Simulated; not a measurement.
Calculated with an electronic-structure code: NiO, settings compared

Launch command:

```bash
dft run input.yaml --threads 1 --pin off --max-ram 2560MiB --backend cpu --events-out ev --progress --plain --runs-dir out
```

input.yaml:

```yaml
crystal:
  lattice:
    - [4.25929929, 2.12964965, 2.12964965]
    - [2.12964965, 4.25929929, 2.12964965]
    - [2.12964965, 2.12964965, 4.25929929]
  atoms:
    - { symbol: Ni, position: [0.0, 0.0, 0.0], spin: 1.6 }
    - { symbol: Ni, position: [0.5, 0.5, 0.5], spin: -1.6 }
    - { symbol: O, position: [0.25, 0.25, 0.25] }
    - { symbol: O, position: [0.75, 0.75, 0.75] }
kpoints:
  mp_grid: { grid: [7, 7, 7], shift: [0, 0, 0] }
magnetization:
  spin_polarized: true
scf:
  occupations: { method: fermi_dirac }
hamiltonian:
  pseudopotentials: { kind: paw }
  xc: r2scan
basis:
  ecutwfc: 500
output:
  forces: true
  stress: true
  eigenvalues: true
```

Origin of the cell: a known structure type with other elements, at an estimated volume, so it need not be a known compound.

The smearing width isn't typed, so it takes its default of 0.1 eV.

Output of this run (shortened):

```
basis.fft_grid_basis auto: the FFT boxes are laid along the combinations [[1, 0, -1], [0, 1, -1], [0, 0, 1]] of the cell's own vectors, 3.012, 3.012 and 5.217 Å long. The dense box has 24×24×40 points. […]
Pseudopotentials: kind: paw
Pseudopotential: Ni, paw, valence charge 18, recommended cutoff 500 eV (meta_gga), Ni.paw
Pseudopotential: O, paw, valence charge 6, recommended cutoff 500 eV (meta_gga), O.paw
Functional definition: r2SCAN
  exchange = r2scan_x(k0 = k0, k1 = k1, a1 = a1)
  correlation = r2scan_c
Crystal: 4 atoms, lattice volume = 38.635 Å³
Basis set: ecut = 500 eV, 1007 PW (Γ), FFT grids on a1−a3, a2−a3, a3, exchange–correlation on 96×96×160 points (64 copies of the dense FFT grid, shifted against one another)
Bands: 31, of which v1, the nominal top of the filled ones, is band 24 counted from 1 (23 counted from 0)
Symmetry: 12 space group operations
[… 11 lines left out …]
Starting moments: Σ|m| = 3.2 μB on 2 of 4 sites
Starting magnetic order: antiferromagnet; a translation exchanges its spin sublattices: spin-degenerate at every k-point
Functional: x = r2scan, c = r2scan; τ floored in thin density (d = 2e-4 eV/Å³)
SCF iter   1: F=—  HF=-12824.151696 eV  Δρ=1.28e-1  dr2=1.52e1  dr2_τ=2.70e-2  dr2_m=4.74e-1  M=0.000 μB ∫|m|=2.652 μB  defer=17
SCF iter   2: F=—  HF=-12826.025877 eV  Δρ=6.76e-2  dr2=1.77e0  dr2_τ=9.73e-2  dr2_m=7.34e-1  M=0.000 μB ∫|m|=3.375 μB  defer=42  κ⁻¹=1.0e0(r=1)
SCF iter   3: F=—  HF=-12825.990024 eV  Δρ=4.35e-2  dr2=2.86e-1  dr2_τ=1.68e-2  dr2_m=3.74e-1  M=0.000 μB ∫|m|=3.308 μB  defer=38  κ⁻¹=7.1e-3(r=2)
SCF iter   4: F=—  HF=-12827.277171 eV  Δρ=2.68e-2  dr2=5.48e-2  dr2_τ=3.68e-3  dr2_m=1.96e-1  M=0.000 μB ∫|m|=3.536 μB  defer=39
SCF iter   5: F=—  HF=-12827.192370 eV  Δρ=2.09e-2  dr2=4.48e-1  dr2_τ=4.47e-3  dr2_m=1.94e-2  M=0.000 μB ∫|m|=3.426 μB  defer=39
[… 3 lines left out …]
SCF iter   9: F=—  HF=-12827.106408 eV  Δρ=2.46e-4  dr2=1.22e-5  dr2_τ=3.91e-7  dr2_m=1.74e-5  M=0.000 μB ∫|m|=3.498 μB  defer=42  κ⁻¹=6.5e-6(r=4)
SCF iter  10: F=—  HF=-12827.106420 eV  Δρ=6.67e-5  dr2=3.02e-6  dr2_τ=8.17e-8  dr2_m=7.43e-7  M=0.000 μB ∫|m|=3.499 μB  defer=42  κ⁻¹=5.2e-7(r=5)
SCF iter  11: F=—  HF=-12827.106426 eV  Δρ=3.61e-5  dr2=2.53e-7  dr2_τ=1.16e-8  dr2_m=2.92e-7  M=0.000 μB ∫|m|=3.499 μB  defer=42  κ⁻¹=1.7e-7(r=6)
SCF iter  12: F=—  HF=-12827.106427 eV  Δρ=8.47e-6  dr2=1.37e-8  dr2_τ=8.99e-10  dr2_m=2.22e-8  M=0.000 μB ∫|m|=3.499 μB  defer=42  κ⁻¹=1.4e-8(r=7)
SCF iter  13: F=-12827.106427 eV  HF=-12827.106427 eV  Δρ=9.88e-6  dr2=4.31e-8  dr2_τ=6.52e-10  dr2_m=2.07e-8  M=0.000 μB ∫|m|=3.499 μB
SCF 1 converged in 13 iterations: F = -12827.106427 eV  dr2 = 4.31e-8
this state was not tested for a lower state beside it, because the mixer in use, unlike msr1, does not test its closes by its own steps (another_mixer; see scf.mixing.algorithm and scf.lower_state_search)
SCF converged after 13 iterations
Magnetization: 0.0000 μB (24.0000 up, 24.0000 down)
Absolute magnetization: 3.4957 μB (∫|ρ↑−ρ↓|, with the PAW one-centre terms)
Spin contamination: 1.8317 ħ² per cell (⟨S²⟩ above its minimum at these occupations)
Per-site moments (μB) at R_I (Å): [(1.596813, 0.878480), (-1.596813, 0.878480), (1.960e-16, 0.878480), (-1.878e-16, 0.878480)]
Free energy (F): -12827.106427 eV
Harris-Foulkes:  -12827.106427 eV  (|F-HF|=3.24e-8)
Internal energy: -12827.106422 eV  (E = F + TS)
E sigma→0 (E₀):  -12827.106425 eV
Entropy (-TS):   -0.000004 eV (-0.001 meV/atom)
Fermi energy:    13.368583 eV
--- Per-component energies (eV) ---
  E_band       = -770.681161
  E_kinetic    = 899.397499
  E_local      = -8203.816490  (includes V_loc(G=0)·N_el)
  E_nonlocal   = 1393.037865
  E_hartree    = 3376.220774
  E_xc         = -298.306700
  E_vxc        = -434.134784  (∫ρ·V_xc dr)
  E_paw        = -3617.102440  (= ΣΔE_a)
  E_vpaw       = -1206.480771  (= ΣTr[D̂ρ^β])
  E_aug_tail   = 0.002494  (compensation charges beyond the density's cutoff)
  E_vtau       = 28.854448  (kinetic-family band-sum trace: ∫τ·v_τ [+ j·A + Jᵃ·Aᵃ] dr)
  E_ewald      = -6375.875405
  E_core_change = -0.664019  (= ΣΔE_core)
[… 3 lines left out …]
--- Forces (eV/Å), atoms counted from 1 ---
  atom   1  Ni     0.000000    -0.000000     0.000000
  atom   2  Ni     0.000000     0.000000     0.000000
  atom   3  O     -0.000000    -0.000000    -0.000000
  atom   4  O      0.000000     0.000000     0.000000
  max |Σ_I F_I| component: 0.0 eV/Å
--- Stress (GPa, compression-positive) ---
      -12.851182      -0.161412      -0.161412
       -0.161412     -12.851182      -0.161412
       -0.161412      -0.161412     -12.851182
  P = ⅓ Tr σ = -12.8512 GPa (-128.512 kbar)
```

The same input was run again with these changes:

1. `hamiltonian.hubbard` default → { sites: [{ species: Ni, l: d, u_eff: 6.0 }], double_counting: amf }; `crystal.symmetry` default → { detect: false }
2. `kpoints.mp_grid.shift` [0, 0, 0] → [0.5, 0.5, 0.5]
3. `basis.ecutwfc` 500 → "22.0 Ry"
4. `scf.convergence.dr2_threshold` default → 1.0e-11; `scf.algorithm` default → density_mixing

```tsv
run	end	SCF iterations	P (GPa)	max force component (eV/Å)	moment (μB)	ΔE(σ→0) (meV/atom)
base	converged	13	-12.85	0.000	0.00	0
1	converged	16	-5.35	0.000	0.00	–
2	converged	13	-12.85	0.000	0.00	0.01
3	converged	12	-11.37	0.000	0.00	347.53
4	converged	17	-12.85	0.000	0.00	0.00
```

Energies are compared only where functional, datasets, charge and starting cell are the same.

Not properties of the system: run 3 (too coarse or loose: `basis.ecutwfc` = "22.0 Ry").

Caveats of the base run: one start, so the magnetic state may not be the lowest.

Run 3: the cutoff lies below the datasets' advice.

Time of the base run: 13 s on 1 thread of Intel(R) Xeon(R) Platinum 8488C (Sapphire Rapids) (shared host), peak memory 0.57 GiB, from the program's own first density.
